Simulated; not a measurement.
# CuCl: how well frozen cores do, part 2 of 2

Does the method matter for CuCl? The same cell, functional and mesh are run with LAPW, all electrons, PAW with frozen cores and all-electron PAW on datasets made for the crystal.

DFT PBE; a cell built from a prototype (wurtzite type), not taken from measurement. «Crystal datasets» are all-electron PAW datasets made for this crystal.

## Step 4: All-electron PAW on datasets made for the crystal

The input, input.yaml:

```yaml
crystal:
  lattice:
    - [3.8216181925, 0.0, 0.0]
    - [-1.9108090963, 3.3096184383, 0.0]
    - [0.0, 0.0, 6.3157166112]
  atoms:
    - { symbol: Cu, position: [0.3333333333, 0.6666666667, 0.0030905834] }
    - { symbol: Cu, position: [0.6666666667, 0.3333333333, 0.5030905834] }
    - { symbol: Cl, position: [0.3333333333, 0.6666666667, 0.3729094166] }
    - { symbol: Cl, position: [0.6666666667, 0.3333333333, 0.8729094166] }
kpoints:
  mp_grid: { grid: [13, 13, 7] }
  band_path:
    path:
      - [0.0, 0.0, 0.0]
      - [0.5, 0.0, 0.0]
      - [0.3333333333, 0.3333333333, 0.0]
      - [0.0, 0.0, 0.0]
      - [0.0, 0.0, 0.5]
      - [0.5, 0.0, 0.5]
      - [0.3333333333, 0.3333333333, 0.5]
      - [0.0, 0.0, 0.5]
      - [0.5, 0.0, 0.5]
    npoints: 8
scf:
  occupations: { method: fermi_dirac, width: 0.03 }
hamiltonian:
  xc: pbe
  pseudopotentials: { kind: all_electron, datasets: crystal }
output:
  forces: true
  stress: true
  eigenvalues: true
  efg: { contact_densities: true }
```

Standard output:

```text
hamiltonian.pseudopotentials.datasets: crystal makes datasets for this crystal and solves the spheres of its atoms anew in each pass: cutoff 300.0 eV, the density's 1200.0 eV; for an error of 0.50 meV an atom under PBE, 2.0 meV for the cell; an energy difference from a run of another recipe may be off by several times the error for the cell, under r2SCAN by more, where some 0.1 meV an atom stays at smaller errors; Cl in spheres of 1.080 Å, 7 of its electrons in bands; Cu in spheres of 1.249 Å, 11 of its electrons in bands, 8 on its site; only band paths and densities of states list, in semicore columns, the levels of the semicore shells that are solved separately: 3s of Cu, 3p of Cu
Engine: dft
Pseudopotentials: kind: all_electron
Pseudopotential: Cu, paw, valence charge 19, recommended cutoff 300 eV (normal), Koelling and Harmon's equation, gaussian nucleus
Pseudopotential: Cl, paw, valence charge 7, recommended cutoff 300 eV (normal), Koelling and Harmon's equation, gaussian nucleus
Functional definition: PBE
  parameter kappa = 0.804
  parameter beta = 0.06672455060314922
  exchange = pbe_x(kappa = kappa, mu = beta*pi^2/3)
  correlation = pbe_c(beta = beta)
Crystal: 4 atoms, lattice volume = 79.882 Å³
Basis set: ecut = 300 eV, 953 PW (Γ), exchange–correlation on 48×48×72 points (8 copies of the dense FFT grid, shifted against one another)
Bands: 22, of which v1, the nominal top of the filled ones, is band 18 counted from 1 (17 counted from 0)
Symmetry: 12 space group operations
Space group: P63mc (ITA 186), of the structure as read, at distance tolerance 4.3e-5 Å
k-points: 84 of 1183 (time reversal used)
Non-local potential: Cu, projectors of the file, l = 0: 1, l = 1: 1, l = 2: 2
Non-local potential: Cl, projectors of the file, l = 0: 1, l = 1: 1, l = 2: 2
PAW form: soft (Blöchl's): semilocal exchange-correlation on the pseudo side does not see the compensation charge
PAW one-centre angular grid: Cu, 590 points (default); XC on its mesh's 1893 points in the sphere
PAW one-centre angular grid: Cl, 110 points (default); XC on its mesh's 1901 points in the sphere
Initial density: superposition of atomic densities (neutral atoms: chi_scale 0, normalization atom)
Initial wavefunctions: pseudopotential atomic-orbital guess
Functional: x = pbe(κ = 0.804, μ = 0.2195149727645171), c = pbe(β = 0.06672455060314922)
iter 1 solved again at ethr=4.41e-3 eV; its pass at ethr=1.00e-1 eV (dr2=1.59e0 eV) is discarded
SCF iter   1: F=—  HF=-115186.524663 eV  |F-HF|=—  |Δ(HF+E_count)|=         —  Δρ=3.96e-2  dr2=1.57e0  ethr=4.41e-3  ⟨swp⟩=3.4  Hψ=9837  notcnv=0
preconditioner: auto → Resta (q_TF=auto, 2.389 Å⁻¹)  ε∞=9.7  [insulator: Δε(μ)=0.189 eV  Ē_g=8.445 eV  σ=0.030 eV  W_gap=0.90  n_scr=22 (ndim 8)  ℏωp=24.9 eV  f_vac=0.026  D(μ)=0.07/eV (n_scr^D=0)  ε∞_Penn≈9.7]
SCF iter   2: F=—  HF=-115186.332622 eV  |F-HF|=—  |Δ(HF+E_count)|=   1.92e-1  Δρ=1.77e-2  dr2=1.83e-1  ethr=4.35e-3  ⟨swp⟩=3.4  Hψ=4884  notcnv=0  defer=1
SCF iter   3: F=—  HF=-115186.196202 eV  |F-HF|=—  |Δ(HF+E_count)|=   1.36e-1  Δρ=1.50e-2  dr2=2.02e-1  ethr=5.08e-4  ⟨swp⟩=4.1  Hψ=5354  notcnv=0
SCF iter   4: F=—  HF=-115186.156409 eV  |F-HF|=—  |Δ(HF+E_count)|=   3.98e-2  Δρ=5.44e-3  dr2=2.76e-2  ethr=5.08e-4  ⟨swp⟩=3.0  Hψ=4547  notcnv=0
iter 5 solved again at ethr=7.25e-6 eV; its pass at ethr=7.68e-5 eV (dr2=2.61e-3 eV) is discarded
SCF iter   5: F=—  HF=-115186.159494 eV  |F-HF|=—  |Δ(HF+E_count)|=   3.08e-3  Δρ=1.80e-3  dr2=2.61e-3  ethr=7.25e-6  ⟨swp⟩=2.2  Hψ=8680  notcnv=0  defer=2
SCF iter   6: F=—  HF=-115186.160276 eV  |F-HF|=—  |Δ(HF+E_count)|=   7.82e-4  Δρ=9.43e-4  dr2=8.89e-4  ethr=7.25e-6  ⟨swp⟩=2.0  Hψ=3391  notcnv=0  defer=2
SCF iter   7: F=—  HF=-115186.160644 eV  |F-HF|=—  |Δ(HF+E_count)|=   3.68e-4  Δρ=2.31e-4  dr2=4.67e-5  ethr=2.47e-6  ⟨swp⟩=3.0  Hψ=4652  notcnv=0  defer=2
SCF iter   8: F=—  HF=-115186.160657 eV  |F-HF|=—  |Δ(HF+E_count)|=   1.39e-5  Δρ=1.71e-4  dr2=1.78e-5  ethr=1.30e-7  ⟨swp⟩=3.0  Hψ=3867  notcnv=0  defer=2
SCF iter   9: F=—  HF=-115186.160673 eV  |F-HF|=—  |Δ(HF+E_count)|=   1.56e-5  Δρ=1.53e-5  dr2=2.66e-7  ethr=4.95e-8  ⟨swp⟩=3.0  Hψ=4462  notcnv=0  defer=1
SCF iter  10: F=—  HF=-115186.160674 eV  |F-HF|=—  |Δ(HF+E_count)|=   7.54e-7  Δρ=1.36e-5  dr2=1.75e-7  ethr=7.40e-10  ⟨swp⟩=4.0  Hψ=5089  notcnv=0  defer=1
SCF iter  11: F=-115186.160674 eV  HF=-115186.160674 eV  |F-HF|=1.33e-8  |Δ(HF+E_count)|=   3.05e-8  Δρ=3.69e-6  dr2=1.49e-8  ethr=4.87e-10  ⟨swp⟩=3.0  Hψ=4366  notcnv=0  defer=1
SCF 1 converged in 11 iterations: F = -115186.160673 eV  dr2 = 1.49e-8
  Residual-converged pass: ⟨swp⟩=4.0  Hψ=5025  notcnv=0  max |occ|·‖R‖ = 6.5e-6 eV (tolerance 6.7e-6 eV)  dr2=1.39e-8  dr2_onsite=1.63e-8  max |Δocc| = 1.2e-13
NSCF: frozen V_eff on 65 k-points
SCF converged after 11 iterations
Free energy (F): -115186.160673 eV
Harris-Foulkes:  -115186.160673 eV  (|F-HF|=1.33e-8)
Internal energy: -115186.160673 eV  (E = F + TS)
E sigma→0 (E₀):  -115186.160673 eV
Entropy (-TS):   -0.000000 eV (-0.000 meV/atom)
Past the cutoff: the bands carry plane waves up to 1.75 times it, of which those up to 1.5 times it add -0.000233 eV an atom, each by itself; the spheres take 0.000262 eV an atom off the energy for waves past 1.75 times it
By the cutoff:   a pressure is off by up to 0.007 GPa (1.2 times the spheres' own share and the shells' term, over an atom's volume, and 0.004 GPa: a bound that held against runs at twice the plane waves)
Past the cutoffs: a stress includes 0.0015 GPa for waves and charges beyond them, in addition to the slope of what the spheres take
In the spheres:  the bands' charges fall short by 1.8e-7 e at most (sound up to 1e-3), those of shells solved beside the bands by 3.9e-8 e (sound up to 5e-4)
Fermi energy:    7.911328 eV
--- Per-component energies (eV) ---
  The terms above E_closure are by the made datasets' own strengths, without shells solved beside the bands.
--- Forces (eV/Å), atoms counted from 1 ---
  atom   1  Cu     0.00000000    -0.00000000     0.00359948
  atom   2  Cu    -0.00000000     0.00000000     0.00359948
  atom   3  Cl     0.00000000    -0.00000000    -0.00358943
  atom   4  Cl    -0.00000000     0.00000000    -0.00358943
  max |Σ_I F_I| component: 2.01e-5 eV/Å
--- Stress (GPa, compression-positive) ---
       -0.002182      -0.000000       0.000000
       -0.000000      -0.002182       0.000000
       -0.000000       0.000000       0.009774
  P = ⅓ Tr σ = 0.0018 GPa (0.018 kbar)
  It holds what live shells' own plane waves past their cutoff add
--- PAW observables at the nuclei: V_zz in 10²¹ V/m², potentials from the cell's mean, atoms counted from 1 ---
  atom   1  Cu V_zz =    -0.217085   η = 0.0000   by run symmetry: allowed
            electrostatic potential = -3754.055359 V   contact ρ = 147607.017616 e/Å³
  atom   2  Cu V_zz =    -0.217085   η = 0.0000   by run symmetry: allowed
            electrostatic potential = -3754.055359 V   contact ρ = 147607.017616 e/Å³
  atom   3  Cl V_zz =    +0.766450   η = 0.0000   by run symmetry: allowed
            electrostatic potential = -1774.453641 V   contact ρ = 24119.394672 e/Å³
  atom   4  Cl V_zz =    +0.766450   η = 0.0000   by run symmetry: allowed
            electrostatic potential = -1774.453641 V   contact ρ = 24119.394672 e/Å³
--- Band table (eV; the first three rows and the last of 84) ---
  k-point 0: bands = ["-9.4095", "-8.9762", "0.9554", "2.6425", "2.7395", "2.7395", "2.7412", "2.7412", "6.0392", "6.0392", "6.2277", "6.2287", "6.2287", "7.0264", "7.0264", "7.5383", "7.5969", "7.5969", "8.1540", "10.3971"]
  k-point 1: bands = ["-9.3894", "-8.9992", "1.0233", "2.5331", "2.7388", "2.7388", "2.7403", "2.7403", "6.0514", "6.0514", "6.2237", "6.2237", "6.2812", "7.0494", "7.0494", "7.3746", "7.5648", "7.5648", "8.4440", "10.3777"]
  k-point 2: bands = ["-9.3325", "-9.0628", "1.2191", "2.2489", "2.7372", "2.7372", "2.7383", "2.7383", "6.0846", "6.0846", "6.2063", "6.2063", "6.4297", "7.1178", "7.1178", "7.1279", "7.4765", "7.4765", "9.0048", "10.2903"]
  k-point 83: bands = ["-8.8664", "-8.8568", "1.2985", "1.3075", "1.9551", "2.0354", "2.7114", "2.7368", "5.9886", "6.0283", "6.1937", "6.1969", "6.4182", "6.4222", "6.4989", "6.5473", "6.8095", "6.8324", "11.8774", "11.9633"]
```

Wall time 89 s (1 thread, shared host).

Read from it: pressure 0.00 GPa; gap 0.56 eV, direct at Γ; largest force 0.004 eV/Å; Vzz Cu1 -0.22 (η = 0.00), Cl3 0.77 (η = 0.00) (10²¹ V/m²).

```csv
atom,contact density (e/Å³)
Cu1,147607
Cl3,24119.39
```

## Step 5: Side by side

Highest filled and lowest empty level at the labelled points (eV from each run's valence-band top):

```csv
point,LAPW top,LAPW bottom,PAW top,PAW bottom,crystal datasets top,crystal datasets bottom
Γ,0.00,0.56,0.00,0.56,0.00,0.56
M,-0.51,3.36,-0.51,3.36,-0.51,3.36
K,-0.83,4.39,-0.83,4.39,-0.83,4.39
Γ,0.00,0.56,0.00,0.56,0.00,0.56
A,-0.31,2.25,-0.31,2.25,-0.31,2.25
L,-0.81,3.30,-0.81,3.30,-0.81,3.30
H,-0.78,4.35,-0.78,4.35,-0.78,4.35
A,-0.31,2.25,-0.31,2.25,-0.31,2.25
L,-0.81,3.30,-0.81,3.30,-0.81,3.30
```

```
          method  pressure (GPa)  gap (eV)  largest force (eV/Å)  Vzz Cu1 (10²¹ V/m²)  Vzz Cl3 (10²¹ V/m²)  SCF cycles, all passes
            LAPW            0.00      0.56                 0.004                    –                    –                      10
             PAW           -0.03      0.56                 0.004                -0.22                 0.78                       7
crystal datasets            0.00      0.56                 0.004                -0.22                 0.77                      11
```

## Step 6: Summary of results

What follows sums up all 2 parts.

```
           quantity                                               value
           pressure     LAPW 0.00, PAW -0.03, crystal datasets 0.00 GPa
         gap (LAPW)                                0.56 eV, direct at Γ
      largest force  LAPW 0.004, PAW 0.004, crystal datasets 0.004 eV/Å
Bader charges (PAW)                              Cu1 +0.60, Cl3 -0.60 e
```

**Reading.** The pressure is within half a GPa of zero, so the volume is close to equilibrium at this level. The gap is 0.56 eV, direct at Γ. It is the Kohn-Sham gap of a semilocal functional, which mostly lies below the gap found in experiment. The top eV of the valence band is mostly Cu 3d (87 % of the projected weight). The projection holds only the free atom's occupied shells (Cu 4s, Cu 3d, Cl 3p in this range). The field gradient at Cl3, the largest by crystal datasets, is 0.78 by PAW and 0.77 by crystal datasets (10²¹ V/m²), within 5 %. PAW lies -0.04 GPa from LAPW in pressure and less than 0.01 eV in the gap. The price, with the outputs that each input asks for: 3 min for LAPW against 61 s for PAW, about 2.9 to one.
